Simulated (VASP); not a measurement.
Runs of VASP 6.6.1 on SrTe. All rows change the cell; the cell of one of them follows. Symmetry: F-43m, No. 216, cubic system. The conventional cell has a = 7.237 Å, b = 7.237 Å, c = 7.237 Å, α = 90.00°, β = 90.00°, γ = 90.00°. Around Sr (site symmetry -43m) lie 4 Te at 3.13 Å. Around Te (site symmetry -43m) lie 4 Sr at 3.13 Å. The cell was built by a generator and needn't be a form met in nature.

```csv
level,cell,k mesh,smearing,exchange at q = 0,grid for exact exchange (PRECFOCK),screening parameter,gap on the mesh (eV),pressure (GPa)
HSE06,hydrostatic strain -2.9%,4 × 4 × 4,gaussian 0.01 eV,truncated,Normal,0.2079 1/A,(c),(a)
r2SCAN,uniaxial_z strain -3.6%,6 × 6 × 6,gaussian 0.01 eV,-,-,-,3.28,0.9
PBE,shear_xy strain +1.2%,6 × 6 × 6,fermi-dirac 0.02 eV,-,-,-,2.74,0.2
PBE,uniaxial_z strain -3.6%,6 × 6 × 6,fermi-dirac 0.02 eV,-,-,-,2.81,(b)
```

Alike in all rows: task single point; potentials or basis VASP PAW PBE potentials, release 64 (Sr_sv, Te); no spin polarisation; cutoff (eV) 520.

Q: Fill in the values left out.

A: (a) 2.3; (b) 1.1; (c) 3.73.

Caveats: spin-orbit coupling is left out, which moves the levels of the heavy elements; the PAW data sets were made with another functional, which shifts forces and pressure a little (some runs).

A k mesh can miss the band edges, and the runs leave out spin-orbit coupling on Sr, Te.

Wall-clock times with 2 atoms in the input: PBE single point (2 runs), 18 to 25 s each; r2SCAN single point, 73 s; HSE06 single point, 4.9 min. They ran on one MPI rank of Intel Xeon 6975P-C (Granite Rapids). Launch command: `mpirun -np 1 vasp_std > vasp.out`. The times give a sense of scale, and aren't a controlled comparison. The hosts were shared with other jobs.
